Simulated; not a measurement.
A set of 12 reactions (hydrogen abstraction), with CCSD(T)/CBS values in kJ/mol:

```tsv
reaction	ΔE
`[InH3]` + `[CH3]`• → `[InH2]`• + CH₄	-150.6
`BNB` + H• → `B[N]B`• + H₂	8.3
`[F][SnH3]` + `F[C](F)F`• → `[F][SnH2]`• + `FC(F)F`	-138.7
`CB[SiH3]` + `F[C](F)F`• → `C[B][SiH3]`• + `FC(F)F`	-38.6
`C#[C][GeH2][F]` + Cl• → `C#[C][GeH][F]`• + HCl	-64.1
`[OH][In]([Cl])[Cl]` + `[SiH3]`• → `[O][In]([Cl])[Cl]`• + SiH₄	123.2
`BO` + H• → `B[O]`• + H₂	3.4
`CB[SiH3]` + `[OH]`• → `C[B][SiH3]`• + H₂O	-89.3
`[OH][GaH2]` + `F[C](F)F`• → `[O][GaH2]`• + `FC(F)F`	39.6
`C#[C][GeH2][F]` + H• → `C#[C][GeH][F]`• + H₂	-74.2
`[OH][In]([Cl])[Cl]` + `F[C](F)F`• → `[O][In]([Cl])[Cl]`• + `FC(F)F`	51.2
`BO` + H• → `[BH]O`• + H₂	1.0
```

Isolated molecules relaxed with PBE0-D4/def2-TZVP; ΔE leaves out vibrations. CCSD(T)/CBS is the MP2 limit (def2-TZVPP, def2-QZVPP) plus CCSD(T) − MP2 in def2-TZVPP, frozen cores. Small cases extrapolate CCSD(T) itself. DFT in def2-TZVPP. B3LYP here is the variant with VWN-RPA as its local correlation; programs differ in this. HSE06 is defined as in plane-wave codes. Open shells (•) are unrestricted, without spin–orbit coupling. Spin–orbit coupling would lower the free atoms: a little for Cl. def2 core potentials past Kr. For Ga, Ge, In, Sn outer-core shells are correlated without core-valence functions, so the limit isn't a true one: a few kJ/mol of doubt a bond, and 10 to 20 or more in all where bonds break to atoms. Scalar relativity is left out up to krypton. One conformer a species, not always the lowest.

Problem. Give the mean, mean absolute and largest difference (level minus CCSD(T)/CBS, kJ/mol) for: PBE-D4, BLYP-D4, r2SCAN-D4, B3LYP-D4, r2SCANh-D4, HSE06-D4, BLYP, r2SCAN, r2SCANh, r2SCAN0, SCS-MP2/def2-TZVPP, CCSD(T)/def2-TZVPP, HF/def2-QZVPP, SCS-MP2/def2-QZVPP. (Best estimate.)

Solution. Computed: 
```csv
level,mean,mean absolute,largest
PBE-D4,-8.4,12.2,-30.7
BLYP-D4,-15.0,17.4,-48.4
r2SCAN-D4,-9.2,12.4,-36.7
B3LYP-D4,-10.4,13.7,-33.4
r2SCANh-D4,-7.8,11.4,-31.3
HSE06-D4,-3.7,5.8,-16.6
BLYP,-15.9,18.0,-51.8
r2SCAN,-9.3,12.5,-37.0
r2SCANh,-7.9,11.5,-31.7
r2SCAN0,-6.2,11.1,-24.6
SCS-MP2/def2-TZVPP,8.4,9.5,32.3
CCSD(T)/def2-TZVPP,-0.6,3.9,9.8
HF/def2-QZVPP,0.4,33.8,-76.7
SCS-MP2/def2-QZVPP,8.7,10.3,34.5
```

The largest T1 diagnostic in the set is 0.040, for `B[O]`• (customary mark 0.045).

CCSD(T)/CBS is a level of theory with its own doubt, and the functionals carry their triple-zeta basis error, so these figures describe this set and don't rank the functionals.

Wall times of runs on species here (2 to 10 atoms): BLYP-D4/def2-TZVPP single point (27 runs), 0.1 to 5.5 s each; PBE0-D4/def2-TZVPP single point (27 runs), 0.05 to 6 s each; B3LYP-D4/def2-TZVPP single point (27 runs), 0.1 to 8.5 s each; PBE0-D4/def2-TZVP relaxation (27 runs), 0.15 to 27 s each; MP2/def2-QZVPP single point (12 runs), 3.6 to 34 s each; PBE0-D4/def2-TZVP vibrational analysis (27 runs), 0.15 s to 1.8 min each. They ran on 2 to 4 threads of various AMD EPYC, Arm Neoverse and Intel Xeon processors (where recorded). Some hosts were shared with other jobs. The program was a development build.
